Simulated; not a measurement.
Relaxing ytterbium (dhcp)

Theory: DFT, PBE, plane waves (420 eV) with PAW, scalar-relativistic.

k-point mesh 9×9×3, Fermi-Dirac smearing 0.1 eV, no spin polarisation. Cell and atoms relax.

Starting structure:

```cif
data_structure
_symmetry_space_group_name_H-M 'P 1'
_symmetry_Int_Tables_number 1
_cell_length_a 3.8793
_cell_length_b 3.8793
_cell_length_c 12.6699
_cell_angle_alpha 90.000
_cell_angle_beta 90.000
_cell_angle_gamma 120.000
_cell_volume 165.13
loop_
_atom_site_label
_atom_site_type_symbol
_atom_site_fract_x
_atom_site_fract_y
_atom_site_fract_z
_atom_site_occupancy
Yb1 Yb 0.00000 0.00000 0.00000 1
Yb2 Yb 0.00000 0.00000 0.50000 1
Yb3 Yb 0.33333 0.66667 0.25000 1
Yb4 Yb 0.66667 0.33333 0.75000 1
```

The pressure at the start is -2.1 GPa. By how much does the volume change?

From 41.28 to 35.71 Å³ per atom, -13.5 %. The final cell has a = 3.695 Å, c = 12.079 Å (c/a = 3.269).

How much energy does the relaxation gain?

39.9 meV per atom.

The PBE relaxation behind this (4 atoms in its input) needed 2.2 min on one thread (processor not recorded). The program was a development build.
